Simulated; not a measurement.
Theory: DFT PBE, scalar-relativistic, plane waves, PAW. All cells share a 420 eV cutoff and Γ-centred k meshes spaced at most about 0.3 Å⁻¹ (about 0.25 or finer for metals, 2π included). Collinear spin in cells that started with moments and kept them past the coarse steps, no spin elsewhere.

Each of these unrelaxed guesses is relaxed in cell and atoms within its symmetry. A guess keeps its type if space group and coordination stay and the shape of the cell changes little (axis ratios within about 15 %, angles within 6°); the volume may change.

1. Y3NbN4

```
CELL_PARAMETERS angstrom
4.16353 0.00000 0.00000
0.00000 4.16353 0.00000
0.00000 0.00000 7.89558
ATOMIC_POSITIONS crystal
Y 0.00000 0.50000 0.26582
Y 0.50000 0.00000 0.26582
Y 0.00000 0.00000 0.80162
Nb 0.50000 0.50000 0.55557
N 0.00000 0.50000 0.93369
N 0.50000 0.00000 0.93369
N 0.00000 0.00000 0.37458
N 0.50000 0.50000 0.78166
```

2. FeRhC4N4 (collinear spin from parallel moments)

```
CELL_PARAMETERS angstrom
5.90687 0.00000 0.00000
0.00000 5.90687 0.00000
0.00000 0.00000 5.90687
ATOMIC_POSITIONS crystal
Fe 0.00000 0.00000 0.00000
Rh 0.50000 0.50000 0.50000
C 0.18942 0.18942 0.18942
C 0.18942 0.81058 0.81058
C 0.81058 0.18942 0.81058
C 0.81058 0.81058 0.18942
N 0.30378 0.30378 0.30378
N 0.30378 0.69622 0.69622
N 0.69622 0.30378 0.69622
N 0.69622 0.69622 0.30378
```

3. GaP3O6

```
CELL_PARAMETERS angstrom
-2.95939 2.95939 4.10150
2.95939 -2.95939 4.10150
2.95939 2.95939 -4.10150
ATOMIC_POSITIONS crystal
Ga 0.00000 0.00000 0.00000
P 0.75000 0.25000 0.50000
P 0.50000 0.50000 0.00000
P 0.25000 0.75000 0.50000
O 0.00000 0.70111 0.70111
O 0.70111 0.00000 0.70111
O 0.29889 0.00000 0.29889
O 0.00000 0.29889 0.29889
O 0.22095 0.22095 0.00000
O 0.77905 0.77905 0.00000
```

4. Hf2WF

```
CELL_PARAMETERS angstrom
-2.07930 2.07930 4.10445
2.07930 -2.07930 4.10445
2.07930 2.07930 -4.10445
ATOMIC_POSITIONS crystal
Hf 0.64649 0.14649 0.50000
Hf 0.14649 0.64649 0.50000
W 0.18413 0.18413 0.00000
F 0.38263 0.38263 0.00000
```

Question: Which keep their type?

Answer: Guess 2 keeps its type.

| guess | kept | start group | end group | V start (Å³/atom) | V end | b/a and c/a, end over start | nearest neighbours start | nearest neighbours end |
| --- | --- | --- | --- | --- | --- | --- | --- | --- |
| 1 | no | P4mm | P4mm | 17.1 | 26.9 | 1.00, 1.14 | N 1/4/5, Nb 1, Y 2/4 | N 1/3/5, Nb 1, Y 3/5 |
| 2 | yes | P-43m | P-43m | 20.6 | 20.9 | 1.00, 1.00 | C 1, Fe 4, N 1, Rh 4 | C 1, Fe 4, N 1, Rh 4 |
| 3 | no | I4/mmm | I4/mmm | 14.4 | 13.9 | 1.00, 0.75 | Ga 6, O 1, P 2/4 | Ga 6, O 1/4, P 2/4 |
| 4 | no | I4mm | I4mm | 17.7 | 18.4 | 1.00, 0.72 | F 1, Hf 2, W 1 | F 5, Hf 2, W 1 |

Neighbours count within 15 % of an atom's shortest distance; end groups are read at 0.02 Å (0.05 Å in metals).

Weakly bound directions are ill-defined at this level, which has no dispersion term (Y3NbN4 P4mm). Spin–orbit coupling, which can matter for Hf and W, is left out. In Hf2WF I4mm an odd number of electrons in the primitive cell allows no gap without spin; a larger cell or a magnetic state could open one. A magnetic state wasn't ruled out in cells without spin, among them Hf2WF I4mm. The magnetic state reached may not be the lowest. Cells relaxed within their symmetry can be saddle points.

In counts of neighbours, a slash parts the counts of unlike sites.

Time and hardware: 4 of the runs behind this (PBE cell relaxation; inputs of 4 to 10 atoms) took 64 s to 4.8 min of wall time each, on one thread of AMD EPYC 9R14 (Zen 4) or Intel Xeon 6975P-C (Granite Rapids). Launch command: `dft run input.yaml --threads 1 --pin off --max-ram 2560MiB --backend cpu --events-out ev --progress --plain --runs-dir out`. The hosts were shared with other jobs. The program was a development build.
